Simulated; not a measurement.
The calculation used an electronic-structure code, DFT PBE, scalar-relativistic, plane waves, PAW. Settings: cutoff 420 eV, Γ-centred meshes spaced at most about 0.3 Å⁻¹, and about 0.25 Å⁻¹ or finer for metals (2π included), Gaussian smearing. No spin polarisation.

Each guess is relaxed in cell and atoms at zero pressure, on a coarse mesh first where it starts far from rest and then on a converged one. The steps can't lower the symmetry of the start, but it can rise. Energies are static (0 K, no zero-point motion).

Two unrelaxed guesses for HfZr₂Si₂:

A.

```cif
data_structure
_symmetry_space_group_name_H-M 'P4/mmm'
_symmetry_Int_Tables_number 123
_cell_length_a 3.8378
_cell_length_b 3.8378
_cell_length_c 6.1775
_cell_angle_alpha 90.000
_cell_angle_beta 90.000
_cell_angle_gamma 90.000
_cell_volume 90.98
loop_
_atom_site_label
_atom_site_type_symbol
_atom_site_symmetry_multiplicity
_atom_site_Wyckoff_symbol
_atom_site_fract_x
_atom_site_fract_y
_atom_site_fract_z
_atom_site_occupancy
Zr1 Zr 2 f 0.50000 0.00000 0.00000 1
Hf1 Hf 1 b 0.00000 0.00000 0.50000 1
Si1 Si 1 c 0.50000 0.50000 0.00000 1
Si2 Si 1 d 0.50000 0.50000 0.50000 1
```

B.

```cif
data_structure
_symmetry_space_group_name_H-M 'I4/mmm'
_symmetry_Int_Tables_number 139
_cell_length_a 3.9748
_cell_length_b 3.9748
_cell_length_c 10.0430
_cell_angle_alpha 90.000
_cell_angle_beta 90.000
_cell_angle_gamma 90.000
_cell_volume 158.67
loop_
_atom_site_label
_atom_site_type_symbol
_atom_site_symmetry_multiplicity
_atom_site_Wyckoff_symbol
_atom_site_fract_x
_atom_site_fract_y
_atom_site_fract_z
_atom_site_occupancy
Zr1 Zr 4 d 0.50000 0.00000 0.25000 1
Hf1 Hf 2 a 0.00000 0.00000 0.00000 1
Si1 Si 4 e 0.50000 0.50000 0.10843 1
```

Problem. Do they relax into the same structure? If not, which is lower?

Solution. No. B ends lower, by 0.83 eV/atom. A: P4/mmm at 18.2 Å³/atom → P4/mmm at 21.8 Å³/atom; B: I4/mmm at 15.9 Å³/atom → I4/mmm at 19.3 Å³/atom. Counting Si atoms around Hf and Zr (those within 1.25 times the shortest such distance or 1.15 times the sum of covalent radii, 1.27 where that leaves under three; a plus sign parts nearer from farther groups; the shortest distance is added where it exceeds 1.18 times the sum of covalent radii), the end of A has Hf 4+8 from 3.5 Å, Zr 2+4 and the end of B has Hf 8, Zr 4. The end of A holds Si–Si chains (shortest 2.24 Å); the end of B holds Si–Si pairs (shortest 2.27 Å). End of A. Conventional cell: a = 4.927 Å, c = 4.481 Å. Around Zr lie 2 Si at 2.46 Å, 4 Hf at 3.33 Å and 4 Si at 3.33 Å; around Hf lie 8 Zr at 3.33 Å, 4 Si at 3.48 Å and 8 Si at 4.14 Å; Si on its first site has 2 Si at 2.24 Å and 4 Zr at 2.46 Å; 1 more site not described. End of B. Conventional cell: a = 4.027 Å, c = 11.926 Å. Zr has 4 Si at 2.73 Å, 4 Zr at 2.85 Å and 4 Hf at 3.60 Å; around Hf lie 8 Si at 3.07 Å and 8 Zr at 3.60 Å; Si is surrounded by 1 Si at 2.27 Å, 4 Zr at 2.73 Å and 4 Hf at 3.07 Å.

Ends held by symmetry can be saddle points. Spin–orbit coupling, which can matter for Hf, is left out.
